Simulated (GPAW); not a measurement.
# Work function of Si(111), 5 bilayers, H below, CH3 above at several levels

Wanted: work functions and dipole of Si(111), 5 bilayers, H below, CH3 above, with the cost of each level. Where a layer proves gapped, the work function hangs on where the smearing puts the Fermi level, and the band edges take its place.

Program: GPAW 26.7.0. Level of theory: GPAW, PAW setups; slab in vacuum, relaxation, in the first sound run; inputs show where later runs differ. Results are calculated unless marked as measured.

### 1. Starting point

The cell holds 15 atoms: 4 H, 10 Si and 1 C. Its edges and angles: a = 3.868 Å, b = 3.868 Å, c = 35.192 Å, α = 90.0°, β = 90.0°, γ = 120.0°. Vacuum lies along c.

### 2. Relaxing the atoms

Forces are removed first; all later runs use this geometry.

run.py

```python
import json
import numpy as np
from ase import Atoms
from ase.constraints import FixAtoms
from ase.optimize import BFGS
from gpaw import GPAW, PW

slab = Atoms(
    ['H', 'Si', 'Si', 'Si', 'Si', 'Si', 'Si', 'Si', 'Si', 'Si', 'Si', 'C', 'H', 'H', 'H'],
    positions=[
        [0.00000, 0.00000, 9.00000],
        [0.00000, 0.00000, 10.50000],
        [-0.00000, 2.23312, 11.28953],
        [-0.00000, 2.23312, 13.65811],
        [1.93394, 1.11656, 14.44763],
        [1.93394, 1.11656, 16.81621],
        [0.00000, 0.00000, 17.60574],
        [0.00000, 0.00000, 19.97432],
        [-0.00000, 2.23312, 20.76384],
        [-0.00000, 2.23312, 23.13242],
        [1.93394, 1.11656, 23.92195],
        [1.93394, 1.11656, 25.82195],
        [1.93394, 2.14656, 26.19195],
        [2.82594, 0.60156, 26.19195],
        [1.04193, 0.60156, 26.19195]],
    cell=[[3.86787, 0.0, 0.0], [-1.93394, 3.34968, 0.0], [0.0, 0.0, 35.19195]],
    pbc=[True, True, False])

slab.calc = GPAW(mode=PW(500), xc='PBE', kpts={'size': (9, 9, 1), 'gamma': True},
                 occupations={'name': 'fermi-dirac', 'width': 0.1}, nbands='200%',
                 convergence={'density': 1e-05}, maxiter=200,
                 poissonsolver={'dipolelayer': 'xy'},
                 symmetry={'tolerance': 1e-3}, txt='slab.txt')
result = {}
slab.set_constraint(FixAtoms([]))
path = []
opt = BFGS(slab, maxstep=0.2)
opt.attach(lambda: path.append((slab.get_potential_energy(), slab.positions.tolist(), slab.get_forces().tolist())))
result['relaxed'] = bool(opt.run(fmax=0.03, steps=40))
result['path'] = path
energy = slab.get_potential_energy()
fermi = slab.calc.get_fermi_level()
v = slab.calc.get_electrostatic_potential().mean((0, 1)) - fermi
n = slab.calc.get_pseudo_density().mean((0, 1))
L = slab.cell[2, 2]
z = np.arange(len(v)) * L / len(v)
low, high = slab.positions[:, 2].min(), slab.positions[:, 2].max()
below, above = np.interp([low - 6.8, high + 6.8], z, v)
slopes = [np.interp(x, z, np.gradient(v, z)) for x in (low - 6.8, high + 6.8)]
eps = np.array([[slab.calc.get_eigenvalues(k, s) for k in range(len(slab.calc.get_ibz_k_points()))]
                for s in range(slab.calc.get_number_of_spins())]) - fermi
top, bottom = eps[eps < 0].max(), eps[eps > 0].min()
dipole = slab.get_dipole_moment()[2]
print(f'energy {energy:.4f} eV, Fermi level {fermi:.4f} eV, dipole {dipole:.5f} e A')
print(f'potential 6.8 A off the faces, from the Fermi level: lower {below:.4f} eV, upper {above:.4f} eV')
print(f'slope of the potential there: lower {slopes[0]:.5f}, upper {slopes[1]:.5f} eV/A')
print(f'nearest levels on the mesh: {top:.4f} and {bottom:.4f} eV')
print('magnetic moment', round(slab.get_magnetic_moment(), 3))
result.update(energy=energy, fermi=fermi, dipole=dipole, below=below, above=above, slopes=slopes, edges=[top, bottom],
              z=z.tolist(), v=v.tolist(), n=n.tolist(), positions=slab.positions.tolist(),
              forces=slab.get_forces(apply_constraint=False).tolist(), moments=slab.get_magnetic_moments().tolist())
json.dump(result, open('result.json', 'w'))
```

On the command line:

```
OMP_NUM_THREADS=1 OPENBLAS_NUM_THREADS=1 python run.py
```

The log of the run:

```text
Step          Energy          fmax
BFGS:    0      -77.324610        0.315750
BFGS:    1      -77.328478        0.228697
BFGS:    2      -77.332997        0.131585
BFGS:    3      -77.333977        0.121346
BFGS:    4      -77.335332        0.072200
BFGS:    5      -77.335608        0.053199
BFGS:    6      -77.335827        0.044076
BFGS:    7      -77.336034        0.045270
BFGS:    8      -77.336253        0.032223
BFGS:    9      -77.336411        0.034708
BFGS:   10      -77.336535        0.033712
BFGS:   11      -77.336632        0.026635
energy -77.3358 eV, Fermi level 0.6429 eV, dipole 0.06088 e A
potential 6.8 A off the faces, from the Fermi level: lower 4.3277 eV, upper 3.4715 eV
slope of the potential there: lower -0.00004, upper 0.00013 eV/A
nearest levels on the mesh: -0.4090 and 0.4938 eV
magnetic moment 0.0
```

Elapsed: 49 min, on 1 thread of Arm Neoverse N1, shared host; peak memory 0.48 GiB.

The steps of the relaxation:

| step | energy less that of the first step (eV) | largest force (eV/Å) |
| --- | --- | --- |
| 1 | 0.0000 | 0.3157 |
| 2 | -0.0039 | 0.2287 |
| 3 | -0.0084 | 0.1316 |
| 4 | -0.0094 | 0.1213 |
| 5 | -0.0108 | 0.0722 |
| 6 | -0.0110 | 0.0532 |
| 7 | -0.0112 | 0.0441 |
| 8 | -0.0114 | 0.0453 |
| 9 | -0.0117 | 0.0322 |
| 10 | -0.0118 | 0.0347 |
| 11 | -0.0119 | 0.0337 |
| 12 | -0.0120 | 0.0266 |

The atoms that moved most (Å):

| atom | dx | dy | dz | length |
| --- | --- | --- | --- | --- |
| H14 | -0.006 | 0.003 | 0.025 | 0.025 |
| H15 | 0.006 | 0.003 | 0.025 | 0.025 |
| H13 | 0.000 | -0.007 | 0.025 | 0.025 |
| Si2 | 0.000 | 0.000 | 0.019 | 0.019 |
| Si10 | 0.000 | 0.000 | -0.018 | 0.018 |
| Si11 | 0.000 | 0.000 | -0.018 | 0.018 |
| Si9 | 0.000 | 0.000 | -0.014 | 0.014 |
| Si4 | 0.000 | 0.000 | -0.010 | 0.010 |

This step gave:

```yaml
dipole_along_the_normal: 0.06088 e·Å
levels_nearest_the_fermi_level_on_the_mesh: -0.4090, 0.4938 eV from the Fermi level
upper_work_function: 3.472 eV
lower_work_function: 4.328 eV
upper_ionisation_energy: 3.881 eV
```

The electrostatic potential energy of an electron (without an applied field's), less the Fermi level, planar mean oscillates, so the rows of the table below give means over windows of 3.17 Å about each position, cut where the curve ends. Its maxima inside the range that stand out by 2 % of the span (Å: eV): 1.5: 4.33, 12.5: 1.73, 15.6: 1.76, 18.8: 1.74, 22.0: 1.73, 25.0: 1.54. Its minima: 10.7: -12.2, 14.2: -11.9, 17.4: -11.9, 20.6: -12.0, 23.7: -11.9, 26.0: -6.55.

Electrostatic potential energy of an electron (without an applied field's), less the Fermi level, planar mean against z; means over each step:

| z (Å) | electrostatic potential energy of an electron (without an applied field's), less the Fermi level, planar mean (eV) |
| --- | --- |
| 1.58 | 4.30 |
| 4.75 | 4.33 |
| 7.92 | 3.69 |
| 11.09 | -5.38 |
| 14.27 | -5.41 |
| 17.43 | -5.41 |
| 20.61 | -5.42 |
| 23.77 | -5.47 |
| 26.95 | 0.319 |
| 30.12 | 3.47 |
| 33.28 | 3.47 |

The pseudo valence density, planar mean oscillates, so the rows of the table below give means over windows of 3.17 Å about each position, cut where the curve ends. Its maxima inside the range that stand out by 2 % of the span (Å: e/Å³): 11.0: 0.315, 14.0: 0.313, 17.1: 0.313, 20.3: 0.315, 23.5: 0.320, 26.1: 0.459. Its minima: 12.5: 0.119, 15.6: 0.119, 18.8: 0.120, 22.0: 0.120, 24.8: 0.138.

Table of pseudo valence density, planar mean by z; means over each step:

| z (Å) | pseudo valence density, planar mean (e/Å³) |
| --- | --- |
| 4.75 | 4.6e-6 |
| 7.92 | 0.0326 |
| 11.09 | 0.195 |
| 14.27 | 0.195 |
| 17.43 | 0.195 |
| 20.61 | 0.195 |
| 23.77 | 0.203 |
| 26.95 | 0.153 |
| 30.12 | 3.3e-5 |

The relaxation lowered the energy of the cell by 0.0120 eV (energies extrapolated to zero smearing; the optimiser's log prints free energies). The largest force left on a free atom is 0.027 eV/Å.

### 3. Plane waves, PBE

With the geometry fixed, the planar mean of the potential gives the vacuum level on each side.

This step: GPAW, PAW setups; slab in vacuum (GPAW 26.7.0).

Changes to run.py since step 2:

```diff
@@ -3,4 +3,2 @@
 from ase import Atoms
-from ase.constraints import FixAtoms
-from ase.optimize import BFGS
 from gpaw import GPAW, PW
@@ -10,17 +8,17 @@
     positions=[
-        [0.00000, 0.00000, 9.00000],
-        [0.00000, 0.00000, 10.50000],
-        [-0.00000, 2.23312, 11.28953],
-        [-0.00000, 2.23312, 13.65811],
-        [1.93394, 1.11656, 14.44763],
-        [1.93394, 1.11656, 16.81621],
-        [0.00000, 0.00000, 17.60574],
-        [0.00000, 0.00000, 19.97432],
-        [-0.00000, 2.23312, 20.76384],
-        [-0.00000, 2.23312, 23.13242],
-        [1.93394, 1.11656, 23.92195],
-        [1.93394, 1.11656, 25.82195],
-        [1.93394, 2.14656, 26.19195],
-        [2.82594, 0.60156, 26.19195],
-        [1.04193, 0.60156, 26.19195]],
+        [0.00000, -0.00000, 9.01038],
+        [-0.00000, 0.00000, 10.51893],
+        [0.00000, 2.23312, 11.28089],
+        [0.00000, 2.23312, 13.64766],
+        [1.93394, 1.11656, 14.43925],
+        [1.93394, 1.11656, 16.80877],
+        [0.00000, 0.00000, 17.59883],
+        [-0.00000, 0.00000, 19.96410],
+        [0.00000, 2.23312, 20.74976],
+        [0.00000, 2.23312, 23.11430],
+        [1.93394, 1.11656, 23.90437],
+        [1.93394, 1.11656, 25.82169],
+        [1.93394, 2.13994, 26.21653],
+        [2.82020, 0.60487, 26.21653],
+        [1.04767, 0.60487, 26.21653]],
     cell=[[3.86787, 0.0, 0.0], [-1.93394, 3.34968, 0.0], [0.0, 0.0, 35.19195]],
@@ -34,8 +32,2 @@
 result = {}
-slab.set_constraint(FixAtoms([]))
-path = []
-opt = BFGS(slab, maxstep=0.2)
-opt.attach(lambda: path.append((slab.get_potential_energy(), slab.positions.tolist(), slab.get_forces().tolist())))
-result['relaxed'] = bool(opt.run(fmax=0.03, steps=40))
-result['path'] = path
 energy = slab.get_potential_energy()
```

The log of the run:

```text
energy -77.3358 eV, Fermi level 0.6428 eV, dipole 0.06078 e A
potential 6.8 A off the faces, from the Fermi level: lower 4.3276 eV, upper 3.4716 eV
slope of the potential there: lower -0.00003, upper 0.00012 eV/A
nearest levels on the mesh: -0.4090 and 0.4938 eV
magnetic moment 0.0
```

Elapsed: 17 min, on 1 thread; peak memory 0.45 GiB.

This step gave:

- dipole along the normal: 0.06078 e·Å

The electrostatic potential energy of an electron (without an applied field's), less the Fermi level, planar mean oscillates, so the rows of the table below give means over windows of 3.17 Å about each position, cut where the curve ends. Its maxima inside the range that stand out by 2 % of the span (Å: eV): 1.5: 4.33, 12.5: 1.73, 15.6: 1.76, 18.8: 1.74, 22.0: 1.73, 25.0: 1.54. Its minima: 10.7: -12.2, 14.2: -11.9, 17.4: -11.9, 20.6: -12.0, 23.7: -11.9, 26.0: -6.55.

The electrostatic potential energy of an electron (without an applied field's), less the Fermi level, planar mean by z; means over each step:

(Unchanged from step 2.)

The pseudo valence density, planar mean oscillates, so the rows of the table below give means over windows of 3.17 Å about each position, cut where the curve ends. Its maxima inside the range that stand out by 2 % of the span (Å: e/Å³): 11.0: 0.315, 14.0: 0.313, 17.1: 0.313, 20.3: 0.315, 23.5: 0.320, 26.1: 0.459. Its minima: 12.5: 0.119, 15.6: 0.119, 18.8: 0.120, 22.0: 0.120, 24.8: 0.138.

The pseudo valence density, planar mean by z; means over each step:

z (Å), pseudo valence density, planar mean (e/Å³) and a bar:
```
     4.75      0.000 
     7.92      0.033 #####
    11.09      0.195 #############################
    14.27      0.195 #############################
    17.43      0.195 #############################
    20.61      0.195 #############################
    23.77      0.203 ##############################
    26.95      0.153 #######################
    30.12      0.000
```

The layer is gapped, so the Fermi level lies somewhere inside the gap, set by smearing and numerics, and these work functions are no property of the material; the band edges below the vacuum level are. The potential is flat to 1.2e-4 eV/Å where it is read, so the vacuum is wide enough.

### 4. Self-consistent run: xc = "LDA"

The same geometry under LDA, to see how far the functional moves the levels against the vacuum.

Changes to run.py since step 3:

```diff
@@ -26,3 +26,3 @@
 
-slab.calc = GPAW(mode=PW(500), xc='PBE', kpts={'size': (9, 9, 1), 'gamma': True},
+slab.calc = GPAW(mode=PW(500), xc='LDA', kpts={'size': (9, 9, 1), 'gamma': True},
                  occupations={'name': 'fermi-dirac', 'width': 0.1}, nbands='200%',
```

The log of the run:

```text
energy -83.6807 eV, Fermi level 0.4544 eV, dipole 0.05686 e A
potential 6.8 A off the faces, from the Fermi level: lower 4.4600 eV, upper 3.6587 eV
slope of the potential there: lower -0.00004, upper 0.00012 eV/A
nearest levels on the mesh: -0.3583 and 0.4419 eV
magnetic moment 0.0
```

Run time: 23 min. Hardware: 1 thread; peak memory 0.45 GiB.

Numbers from this step:

```
dipole along the normal                    : 0.05686 e·Å
levels nearest the Fermi level on the mesh : -0.3583, 0.4419 eV from the Fermi level
upper work function                        : 3.659 eV
lower work function                        : 4.460 eV
upper ionisation energy                    : 4.017 eV
```

The electrostatic potential energy of an electron (without an applied field's), less the Fermi level, planar mean oscillates, so the rows of the table below give means over windows of 3.17 Å about each position, cut where the curve ends. Its maxima inside the range that stand out by 2 % of the span (Å: eV): 1.5: 4.46, 12.5: 1.95, 15.6: 1.99, 18.8: 1.96, 22.0: 1.95, 25.0: 1.80. Its minima: 10.7: -12.0, 14.2: -11.7, 17.4: -11.7, 20.6: -11.8, 23.7: -11.6, 26.0: -6.43.

The electrostatic potential energy of an electron (without an applied field's), less the Fermi level, planar mean by z; means over each step:

z (Å), electrostatic potential energy of an electron (without an applied field's), less the Fermi level, planar mean (eV) and a bar from the least value:
```
     1.58        4.4 ##############################
     4.75        4.5 ##############################
     7.92        3.8 ############################
    11.09       -5.2 
    14.27       -5.2 
    17.43       -5.2 
    20.61       -5.2 
    23.77       -5.2 
    26.95        0.5 ##################
    30.12        3.7 ############################
    33.28        3.7 ############################
```

The pseudo valence density, planar mean oscillates, so the rows of the table below give means over windows of 3.17 Å about each position, cut where the curve ends. Its maxima inside the range that stand out by 2 % of the span (Å: e/Å³): 11.0: 0.315, 14.0: 0.313, 17.1: 0.314, 20.3: 0.315, 23.5: 0.320, 26.1: 0.455. Its minima: 12.5: 0.119, 15.6: 0.118, 18.8: 0.119, 22.0: 0.119, 24.8: 0.139.

Pseudo valence density, planar mean against z; means over each step:

| z (Å) | pseudo valence density, planar mean (e/Å³) |
| --- | --- |
| 4.75 | 4.5e-6 |
| 7.92 | 0.0323 |
| 11.09 | 0.195 |
| 14.27 | 0.195 |
| 17.43 | 0.195 |
| 20.61 | 0.195 |
| 23.77 | 0.203 |
| 26.95 | 0.152 |
| 30.12 | 3.2e-5 |

Force by atom:

| atom | x (eV/Å) | y (eV/Å) | z (eV/Å) | size |
| --- | --- | --- | --- | --- |
| H1 | 0.000 | 0.000 | 0.021 | 0.021 |
| Si2 | 0.000 | 0.000 | 0.213 | 0.213 |
| Si3 | 0.000 | 0.000 | 0.039 | 0.039 |
| Si4 | 0.000 | 0.000 | -0.002 | 0.002 |
| Si5 | 0.000 | 0.000 | 0.002 | 0.002 |
| Si6 | 0.000 | 0.000 | -0.011 | 0.011 |
| Si7 | 0.000 | 0.000 | -0.024 | 0.024 |
| Si8 | 0.000 | 0.000 | -0.006 | 0.006 |
| Si9 | 0.000 | 0.000 | 0.025 | 0.025 |
| Si10 | 0.000 | 0.000 | 0.024 | 0.024 |
| Si11 | 0.000 | 0.000 | 0.156 | 0.156 |
| C12 | 0.000 | 0.000 | -0.505 | 0.505 |
| H13 | 0.000 | 0.175 | 0.023 | 0.177 |
| H14 | 0.152 | -0.088 | 0.023 | 0.177 |
| H15 | -0.152 | -0.088 | 0.023 | 0.177 |

The highest filled level lies 0.358 eV under the Fermi level, so the ionisation energy from the upper face is 3.659 + 0.358 = 4.017 eV, against 3.881 eV in the base run.

### 5. Self-consistent run: xc = "vdW-DF2"

The same geometry under vdW-DF2, to see how far the functional moves the levels against the vacuum (the van der Waals functionals take revPBE setups).

Changes to run.py since step 4:

```diff
@@ -26,3 +26,3 @@
 
-slab.calc = GPAW(mode=PW(500), xc='LDA', kpts={'size': (9, 9, 1), 'gamma': True},
+slab.calc = GPAW(mode=PW(500), xc='vdW-DF2', kpts={'size': (9, 9, 1), 'gamma': True},
                  occupations={'name': 'fermi-dirac', 'width': 0.1}, nbands='200%',
```

The log of the run:

```text
energy -321.7719 eV, Fermi level 0.4860 eV, dipole 0.05915 e A
potential 6.8 A off the faces, from the Fermi level: lower 4.7007 eV, upper 3.8674 eV
slope of the potential there: lower -0.00006, upper 0.00019 eV/A
nearest levels on the mesh: -0.5476 and 0.6314 eV
magnetic moment 0.0
```

Wall time 22 min (1 thread); peak memory 0.81 GiB.

This step gave:

```
dipole along the normal                    : 0.05915 e·Å
levels nearest the Fermi level on the mesh : -0.5476, 0.6314 eV from the Fermi level
upper work function                        : 3.867 eV
lower work function                        : 4.701 eV
upper ionisation energy                    : 4.415 eV
```

The highest filled level lies 0.548 eV under the Fermi level, so the ionisation energy from the upper face is 3.867 + 0.548 = 4.415 eV, against 3.881 eV in the base run.

### 6. Self-consistent run: xc = "revPBE"

The same geometry under revPBE, to see how far the functional moves the levels against the vacuum.

Changes to run.py since step 5:

```diff
@@ -26,3 +26,3 @@
 
-slab.calc = GPAW(mode=PW(500), xc='vdW-DF2', kpts={'size': (9, 9, 1), 'gamma': True},
+slab.calc = GPAW(mode=PW(500), xc='revPBE', kpts={'size': (9, 9, 1), 'gamma': True},
                  occupations={'name': 'fermi-dirac', 'width': 0.1}, nbands='200%',
```

The log of the run:

```text
energy -74.1742 eV, Fermi level 0.7256 eV, dipole 0.06275 e A
potential 6.8 A off the faces, from the Fermi level: lower 4.2570 eV, upper 3.3735 eV
slope of the potential there: lower -0.00003, upper 0.00013 eV/A
nearest levels on the mesh: -0.4311 and 0.5167 eV
magnetic moment 0.0
```

Run time: 18 min. Hardware: 1 thread; peak memory 0.45 GiB.

Numbers from this step:

* dipole along the normal: 0.06275 e·Å
* levels nearest the Fermi level on the mesh: -0.4311, 0.5167 eV from the Fermi level
* upper work function: 3.374 eV
* lower work function: 4.257 eV
* upper ionisation energy: 3.805 eV

The electrostatic potential energy of an electron (without an applied field's), less the Fermi level, planar mean oscillates, so the rows of the table below give means over windows of 3.17 Å about each position, cut where the curve ends. Its maxima inside the range that stand out by 2 % of the span (Å: eV): 1.5: 4.26, 12.5: 1.65, 15.6: 1.69, 18.8: 1.66, 22.0: 1.65, 25.0: 1.44. Its minima: 11.1: -12.3, 14.2: -12.0, 17.4: -12.0, 20.6: -12.1, 23.7: -11.9, 26.0: -6.63.

The electrostatic potential energy of an electron (without an applied field's), less the Fermi level, planar mean by z; means over each step:

z (Å), electrostatic potential energy of an electron (without an applied field's), less the Fermi level, planar mean (eV) and a bar from the least value:
```
     1.58        4.2 ##############################
     4.75        4.3 ##############################
     7.92        3.6 ############################
    11.09       -5.5 
    14.27       -5.5 
    17.43       -5.5 
    20.61       -5.5 
    23.77       -5.6 
    26.95        0.2 ##################
    30.12        3.4 ###########################
    33.28        3.4 ###########################
```

The highest filled level lies 0.431 eV under the Fermi level, so the ionisation energy from the upper face is 3.374 + 0.431 = 3.805 eV, against 3.881 eV in the base run.

### 7. Self-consistent run: xc = "RPBE"

The same geometry under RPBE, to see how far the functional moves the levels against the vacuum.

Changes to run.py since step 6:

```diff
@@ -26,3 +26,3 @@
 
-slab.calc = GPAW(mode=PW(500), xc='revPBE', kpts={'size': (9, 9, 1), 'gamma': True},
+slab.calc = GPAW(mode=PW(500), xc='RPBE', kpts={'size': (9, 9, 1), 'gamma': True},
                  occupations={'name': 'fermi-dirac', 'width': 0.1}, nbands='200%',
```

The log of the run:

```text
energy -73.7709 eV, Fermi level 0.7347 eV, dipole 0.06270 e A
potential 6.8 A off the faces, from the Fermi level: lower 4.2669 eV, upper 3.3841 eV
slope of the potential there: lower -0.00004, upper 0.00013 eV/A
nearest levels on the mesh: -0.4398 and 0.5258 eV
magnetic moment 0.0
```

It took 11 min on 1 thread; peak memory 0.45 GiB.

Numbers from this step:

| Item | Value |
| --- | --- |
| dipole along the normal | 0.06270 e·Å |
| levels nearest the Fermi level on the mesh | -0.4398, 0.5258 eV from the Fermi level |
| upper work function | 3.384 eV |
| lower work function | 4.267 eV |
| upper ionisation energy | 3.824 eV |

The highest filled level lies 0.440 eV under the Fermi level, so the ionisation energy from the upper face is 3.384 + 0.440 = 3.824 eV, against 3.881 eV in the base run.

[end of part 1 of 2]

[Logs are printed without paths, hosts, clocks, repeated set-up lines and the standing remarks that a program may print on its own settings, such as how far it seeks lower states.]

[Hosts, paths, dates, database ids (printed as entryN), source tags and the programs' standing remarks are cut or masked in the printed files.]
